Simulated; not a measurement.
input.yaml

```yaml
crystal:
  lattice:
    - [-1.8411806932, 1.512724879, 1.3496112414]
    - [1.512724879, -1.8411806932, 1.3496112414]
    - [3.4090345904, 3.4090345904, -1.9511786668]
  atoms:
    - { symbol: Re, position: [0.9583475155, 0.0416524845, 0.0] }
    - { symbol: Re, position: [0.7916524845, 0.2083475155, 0.5] }
hamiltonian:
  xc: pbe
  pseudopotentials:
    kind: paw
    paw:
      Re: "pseudopotentials/Re.paw"
basis:
  ecutwfc: 420
  fft_grid_basis: typed
kpoints:
  mp_grid: { grid: [17, 17, 8], shift: [0, 0, 0] }
magnetization:
  spin_polarized: false
scf:
  occupations: { method: fermi_dirac, width: 0.1 }
  lower_state_search: "off"
output:
  stress: true
```

Output

```
Engine: dft, x86_64-unknown-linux-gnu
Pseudopotentials: kind: paw
Pseudopotential: Re, paw, valence charge 15, recommended cutoff 420 eV (normal) 
Functional definition: PBE
  parameter kappa = 0.804
  parameter beta = 0.06672455060314922
  exchange = pbe_x(kappa = kappa, mu = beta*pi^2/3)
  correlation = pbe_c(beta = beta)
Crystal: 2 atoms, lattice volume = 28.712 Å³
Basis set: ecut = 420 eV, 573 PW (Γ)
Bands: 19, of which v1, the nominal top of the filled ones, is band 15 counted from 1 (14 counted from 0)
Symmetry: 4 space group operations
Space group: C2/c (ITA 15), of the structure as read, at distance tolerance 3.1e-5 Å
k-points: 621 of 2312
Non-local potential: Re, projectors of the file, l = 0: 3, l = 1: 2, l = 2: 2, l = 3: 1
PAW form: soft (Blöchl's): semilocal exchange-correlation on the pseudo side does not see the compensation charge
PAW one-centre angular grid: Re, 590 points (default); XC on 64 Gauss nodes
Initial density: superposition of atomic densities (neutral atoms: chi_scale 0, normalization atom), corrected by the library's trained network
Initial wavefunctions: pseudopotential atomic-orbital guess
Functional: x = pbe(κ = 0.804, μ = 0.2195149727645171), c = pbe(β = 0.06672455060314922)
SCF iter   1: F=—  HF=-21736.118092 eV  |F-HF|=—  |Δ(HF+E_count)|=         —  Δρ=7.99e-3  dr2=6.14e-3  ethr=1.77e-3  ⟨swp⟩=5.3  Hψ=52973  notcnv=0
SCF iter   2: F=—  HF=-21736.120462 eV  |F-HF|=—  |Δ(HF+E_count)|=   2.37e-3  Δρ=4.78e-3  dr2=2.32e-3  ethr=2.05e-5  ⟨swp⟩=1.4  Hψ=17674  notcnv=0
SCF iter   3: F=—  HF=-21736.121533 eV  |F-HF|=—  |Δ(HF+E_count)|=   1.07e-3  Δρ=2.58e-4  dr2=6.53e-6  ethr=7.75e-6  ⟨swp⟩=2.4  Hψ=16272  notcnv=0
SCF iter   4: F=—  HF=-21736.121535 eV  |F-HF|=—  |Δ(HF+E_count)|=   1.82e-6  Δρ=6.69e-5  dr2=8.51e-7  ethr=2.18e-8  ⟨swp⟩=2.0  Hψ=19963  notcnv=0
iter 5 did not close the SCF: its close was put off for the readings that it lacked (scf_convergence_deferred on its scf_iter line)
SCF iter   5: F=-21736.121535 eV  HF=-21736.121535 eV  |F-HF|=5.64e-10  |Δ(HF+E_count)|=   2.52e-7  Δρ=1.08e-5  dr2=1.34e-8  ethr=2.84e-9  ⟨swp⟩=2.0  Hψ=19458  notcnv=0
SCF iter   6: F=-21736.121535 eV  HF=-21736.121535 eV  |F-HF|=5.82e-11  |Δ(HF+E_count)|=   2.67e-9  Δρ=2.48e-6  dr2=4.89e-10  ethr=4.47e-11  ⟨swp⟩=2.0  Hψ=36251  notcnv=0
SCF 1 converged in 6 iterations: F = -21736.121535 eV  dr2 = 4.89e-10
SCF converged after 6 iterations
Free energy (F): -21736.121535 eV
Harris-Foulkes:  -21736.121535 eV  (|F-HF|=5.82e-11)
Internal energy: -21736.068405 eV  (E = F + TS)
E sigma→0 (E₀):  -21736.094970 eV
Entropy (-TS):   -0.053130 eV (-26.565 meV/atom)
Fermi energy:    24.689648 eV
--- Per-component energies (eV) ---
  E_band       = -123.084148
  E_kinetic    = 1086.533733
  E_local      = -1474.227880  (includes V_loc(G=0)·N_el)
  E_nonlocal   = 96.685443
  E_hartree    = 532.694008
  E_xc         = -809.542523
  E_vxc        = -610.224601  (∫ρ·V_xc dr)
  E_paw        = -17318.158087  (= ΣΔE_a)
  E_vpaw       = -287.238695  (= ΣTr[D̂ρ^β])
  E_aug_tail   = -0.000158  (compensation charges beyond the density's cutoff)
  E_ewald      = -3850.052941
  E_smearing   = -0.053130  (= −TS)
  E_closure    = -0.000000  (closes the sum)
  Σ components = -21736.121535   (vs F -21736.121535, Δ=0.00e0)
--- Stress (GPa, compression-positive) ---
       16.421987       0.034226       0.050591
        0.034226      16.421987       0.050591
        0.050591       0.050591      16.201118
  P = ⅓ Tr σ = 16.3484 GPa (163.484 kbar)
```

Command:

```sh
dft run input.yaml --threads 1 --pin off --max-ram 3584MiB --backend cpu --events-out ev --progress --plain --runs-dir out
```

On 1 thread of Intel(R) Xeon(R) Platinum 8259CL CPU @ 2.50GHz (Skylake/Cascade Lake) (shared host) this took about 23 s of wall time and 23 s of CPU time.
